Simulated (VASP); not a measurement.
# Al₁₂Cu₅: nudged elastic band

Al₁₂Cu₅, defect, 17 atoms in the cell. PBE, nudged elastic band; PAW potentials Cu, Al (PBE set).

Path: a Cu atom hops into a neighbouring Cu vacancy; Moving images: 1.

## Input

INCAR.step1:
```
PREC = Normal
ENCUT = 300
EDIFF = 1E-6
ISMEAR = 1
SIGMA = 0.1
LREAL = False
LASPH = True
NELM = 100
ALGO = Normal
LWAVE = False
LCHARG = False
IBRION = 2
NSW = 100
ISIF = 2
EDIFFG = -0.02
POTIM = 0.5
KPAR = 8
```

INCAR.step3, as INCAR.step1 but for:
```
- IBRION = 2
- ISIF = 2
- EDIFFG = -0.02
- POTIM = 0.5
+ IBRION = 1
+ POTIM = 0.3
+ EDIFFG = -0.05
+ SPRING = -5
+ IMAGES = 1
```

KPOINTS:
```
k-points
0
Gamma
  5 5 5
```

00/POSCAR:
```
Al12Cu5
1.0
   -3.0335000000      3.0335000000      2.4385000000
    9.1005000000     -9.1005000000      7.3155000000
    3.0335000000      3.0335000000     -2.4385000000
Cu Al
5 12
Direct
    0.2439853637      0.4149386586      0.9974392862
    0.2526233105      0.7517280081      0.9991693880
    0.7307006084      0.2432101008      0.9960020322
    0.7501087712      0.5833333333      0.0001087712
    0.7663717296      0.9234565659      0.0010703059
    0.3426873961      0.0536136322      0.4945759903
    0.3346998076      0.3822666154      0.4950840450
    0.3487724384      0.7243971258      0.5031180805
    0.8337350936      0.1130530345      0.1818464994
    0.8299267032      0.4422695409      0.1755810611
    0.8482841985      0.7844000512      0.1878999612
    0.6475302793      0.2737585855      0.4898479423
    0.6581272894      0.6144558482      0.4995610594
    0.6831731482      0.9516311073      0.5094014832
    0.1545081614      0.2150355594      0.8282798264
    0.1561935150      0.5522108185      0.8147597450
    0.1685721858      0.8929080811      0.8262545228
```

01/POSCAR:
```
Al12Cu5
1.0
   -3.0335000000      3.0335000000      2.4385000000
    9.1005000000     -9.1005000000      7.3155000000
    3.0335000000      3.0335000000     -2.4385000000
Cu Al
5 12
Direct
    0.2537225364      0.4174127072      0.9984266783
    0.2659159457      0.7557343585      0.9995259969
    0.5146981743      0.1715722949      1.0000166205
    0.7635295264      0.5874052358      0.0004799413
    0.7756861832      0.9257177575      0.0015734944
    0.3597574633      0.0596412149      0.4936401525
    0.3412198009      0.3871091091      0.4931877105
    0.3602855833      0.7266345356      0.5018867480
    0.8610582822      0.1196314674      0.1801578860
    0.8455772591      0.4464616584      0.1748127319
    0.8606398692      0.7875795781      0.1864046824
    0.6696501116      0.2835025741      0.5063639862
    0.6691542107      0.6165068029      0.4981164949
    0.6881857974      0.9560332801      0.5068118661
    0.1683037941      0.2234975520      0.8198201405
    0.1687925488      0.5555576780      0.8135971757
    0.1838229136      0.8966688622      0.8251776939
```

02/POSCAR:
```
Al12Cu5
1.0
   -3.0335000000      3.0335000000      2.4385000000
    9.1005000000     -9.1005000000      7.3155000000
    3.0335000000      3.0335000000     -2.4385000000
Cu Al
5 12
Direct
    0.2630506115      0.4196713685      0.9988899250
    0.2793180198      0.7598039216      0.9999062551
    0.2986993489      0.0999364746      1.0040365060
    0.7768419430      0.5914136962      0.0008268211
    0.7854092618      0.9281941469      0.0026008543
    0.3818684700      0.0693862333      0.5101747763
    0.3462423650      0.3915182590      0.4905694159
    0.3713068684      0.7286836488      0.5004499018
    0.8748381684      0.1280895842      0.1716875880
    0.8608396059      0.4502216099      0.1737097702
    0.8732224848      0.7909241943      0.1852559220
    0.6867250798      0.2895272497      0.5054034487
    0.6806730604      0.6187460989      0.4968774712
    0.6946939678      0.9608684685      0.5049446878
    0.1956452288      0.2300805934      0.8181433305
    0.1811628118      0.5587393747      0.8120885624
    0.1994627039      0.9008617442      0.8244347637
```

POSCAR.step1:
```
Al12Cu5
1.0
   -3.0335000000      3.0335000000      2.4385000000
    9.1005000000     -9.1005000000      7.3155000000
    3.0335000000      3.0335000000     -2.4385000000
Cu Al
5 12
Direct
    0.2500000000      0.4166666667      0.0000000000
    0.2500000000      0.7500000000      0.0000000000
    0.7500000000      0.2500000000      0.0000000000
    0.7500000000      0.5833333333      0.0000000000
    0.7500000000      0.9166666667      0.0000000000
    0.3419000000      0.0527000000      0.5000000000
    0.3419000000      0.3860333333      0.5000000000
    0.3419000000      0.7193666667      0.5000000000
    0.8419000000      0.1139666667      0.1838000000
    0.8419000000      0.4473000000      0.1838000000
    0.8419000000      0.7806333333      0.1838000000
    0.6581000000      0.2806333333      0.5000000000
    0.6581000000      0.6139666667      0.5000000000
    0.6581000000      0.9473000000      0.5000000000
    0.1581000000      0.2193666667      0.8162000000
    0.1581000000      0.5527000000      0.8162000000
    0.1581000000      0.8860333333      0.8162000000
```

POSCAR.step2:
```
Al12Cu5
1.0
   -3.0335000000      3.0335000000      2.4385000000
    9.1005000000     -9.1005000000      7.3155000000
    3.0335000000      3.0335000000     -2.4385000000
Cu Al
5 12
Direct
    0.2500000000      0.4166666667      0.0000000000
    0.2500000000      0.7500000000      0.0000000000
    0.2500000000      0.0833333333      0.0000000000
    0.7500000000      0.5833333333      0.0000000000
    0.7500000000      0.9166666667      0.0000000000
    0.3419000000      0.0527000000      0.5000000000
    0.3419000000      0.3860333333      0.5000000000
    0.3419000000      0.7193666667      0.5000000000
    0.8419000000      0.1139666667      0.1838000000
    0.8419000000      0.4473000000      0.1838000000
    0.8419000000      0.7806333333      0.1838000000
    0.6581000000      0.2806333333      0.5000000000
    0.6581000000      0.6139666667      0.5000000000
    0.6581000000      0.9473000000      0.5000000000
    0.1581000000      0.2193666667      0.8162000000
    0.1581000000      0.5527000000      0.8162000000
    0.1581000000      0.8860333333      0.8162000000
```

Commands (each step's output is kept before the next begins):
```
cat potpaw_PBE.64/Cu/POTCAR potpaw_PBE.64/Al/POTCAR > POTCAR
cp INCAR.step1 INCAR
cp POSCAR.step1 POSCAR
mpirun -np 8 vasp_std > vasp.out
cp POSCAR.step2 POSCAR
mpirun -np 8 vasp_std > vasp.out
# 00 and 02 hold the relaxed ends; the images between are interpolated (pair-distance (IDPP))
cp INCAR.step3 INCAR
mpirun -np 8 vasp_std > vasp.out
```

## Result

- Barrier (eV): 0.434
- Barrier of the reverse step (eV): 0.434
- Energy of the second end over the first (eV): 0.000
- Top of the path (share of its length): 0.50
- Length of the path (Å): 2.74
- Steps of the band: 15
- Ionic steps, all stages: 39
- Electronic steps, all stages: 345

Energy along the relaxed band:

| Image | Distance along the path (Å) | Energy above the first end (eV) | Slope along the path (eV/Å) | Largest force across the path (eV/Å) |
|---|---|---|---|---|
| 0 | 0.000 | 0.000 | relaxed end |  |
| 1 | 1.369 | 0.434 | -0.002 | 0.048 |
| 2 | 2.739 | 0.000 | relaxed end |  |

The cell is CuAl2 (18 atoms) with one Cu atom missing.

The two ends have the same energy within 0.01 eV.

Limits: the cell holds 17 atoms, so the vacancy or interstitial meets its own images and the barrier isn't that of a lone defect; the middle image stays on the straight, symmetric line between the sites; a way around it wasn't tried; a single image in the middle can't show two humps with a dip between them, and says nothing of the springs.

VASP 6.6.1 took 1112 s on 8 cores (Intel Xeon Platinum 8488C (Sapphire Rapids)), a shared host.
